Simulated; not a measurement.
## Energy, volume and coordination in HfSi₃

Level of theory: DFT PBE, scalar-relativistic, plane waves, PAW. All cells share a 420 eV cutoff and Γ-centred k meshes spaced at most about 0.3 Å⁻¹ (about 0.25 or finer for metals, 2π included). No spin polarisation.

These are static total energies at zero pressure. Rows are sorted by volume; energies count from the lowest form computed. Coordination counts Si atoms around Hf (those within 1.25 times the shortest such distance or 1.15 times the sum of covalent radii, 1.27 where that leaves under three; a plus sign parts nearer from farther groups). The table shows 6 of 7 forms computed.

```tsv
row	form	source	atoms	coordination	V (Å³/atom)	gap on mesh (eV)	ΔE (meV/atom)
1	Cu3Au (L1_2) type, Pm-3m	invented	4	Hf 12	15.7	0	67
2	TiAl3 (D0_22) type, I4/mmm	invented	4	Hf 12	15.8	0	0
3	Cmmm	invented	4	Hf 4+4	16.2	0	213
4	BiF3 (D0_3) type, Fm-3m	invented	4	Hf 8+6	16.8	0	?
5	Pmmm	invented	4	Hf 6	17.7	0	381
6	anti-Li3N type, P6/mmm	invented	4	Hf 8	24.5	0	847
```

The cell of row 4:

```xyz
4
Lattice="0.0000 3.2285 3.2285 3.2285 0.0000 3.2285 3.2285 3.2285 0.0000" Properties=species:S:1:pos:R:3 pbc="T T T"
Hf    3.2285    3.2285    3.2285
Si    0.0000    0.0000    0.0000
Si    4.8428    4.8428    4.8428
Si    1.6143    1.6143    1.6143
```

**Question.** How far above the lowest form does the open row lie?

**Answer.** 0.44 eV/atom, which puts it above row 5 and below row 6. Counting Si atoms around Hf, row 4 has Hf 8+6 and the lowest form (row 2) has Hf 12.

An observed structure of this formula, if there is one, may be missing.

These runs have no spin–orbit coupling, which can matter for Hf. Cells relaxed within their symmetry can be saddle points. Some candidate types were left out of the draw beforehand, so a known form may be missing.

The two forms with twelve Si around Hf lie lowest, but coordination number alone doesn't set the order: the BiF3-type cell, counted as 8+6, lies above the sixfold Pmmm form. Its six outer Si sit at 3.2285 Å, clearly beyond the inner eight, so they probably add little to the Hf d–Si p bonding that favours many short mixed contacts. Nor is density decisive, since the densest cell is not the lowest and the BiF3 type is denser than Pmmm yet higher in energy.

The Cu3Au and TiAl3 types share the same kind of first shell and differ in how the close-packed order is stacked. Their 67 meV/atom separation therefore suggests an effect of more distant neighbours, band filling and the tetragonal freedom of the TiAl3 type, as in related trialuminides. The ranking doesn't show that HfSi₃ would form at all, because the well-known disilicide together with elemental silicon is the natural competitor and isn't compared here.
